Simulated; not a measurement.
**What DFT gives for VCu₃Se₄**

```
Cu V Se
1.0
     5.65918    0.00000    0.00000
     0.00000    5.65918    0.00000
     0.00000    0.00000    5.65918
Cu V Se
3 1 4
Direct
  0.50000 0.00000 0.00000
  0.00000 0.50000 0.00000
  0.00000 0.00000 0.50000
  0.00000 0.00000 0.00000
  0.23720 0.23720 0.23720
  0.23720 0.76280 0.76280
  0.76280 0.76280 0.23720
  0.76280 0.23720 0.76280
```

The numbers come from plane-wave PAW DFT: PBE, no spin polarisation, 420 eV, 5×5×5 Γ-centred k points, gaussian occupations (width 0.0271 eV). Nothing was relaxed.

(1) Which atom feels the largest force, and which way?

(2) What is the band gap?

(3) Is the cell too large or too small?

(4) Describe some of the short contacts.

(5) Is it stable against the elements?

Origin: a known structure type with other elements, at an estimated volume, so it need not be a known compound. Caveats: no spin polarisation, so a magnetic state may lie lower; the mesh misses a band edge that the path finds.

Results:

(1) The largest is on Se5 (and as large on other atoms): 0.60 eV/Å, components (0.35, 0.35, 0.35). It makes 180° with the line to a nearest neighbour, V4 at 2.33 Å, pointing away from it.

(2) The gap is 0.83 eV, indirect (the least direct gap found is 1.15 eV). A semilocal functional usually gives too small a gap.

(3) The pressure is 1.4 GPa (compression positive), so with the atoms held at these fractions the cell would first expand.

(4) V–Se at 2.33 Å: least valence density 0.62 e/Å³ and ELF 0.46 there. Cu–Se at 2.41 Å: least valence density 0.45 e/Å³ and ELF 0.26 there. Cu–V at 2.83 Å: least valence density 0.22 e/Å³ and ELF 0.24 there. These are pseudo-fields; inside the PAW spheres they differ from the all-electron ones.

(5) -0.48 eV an atom against the elements' usual phases (free molecules for gases, crystals otherwise, with no correction for O₂ or N₂), so it is bound against them; other compounds may still compete. Relaxing would lower it.

Run time: the run behind this (8 atoms in its input) needed 1.7 min of wall time on one thread (processor not recorded). The program was a development build.
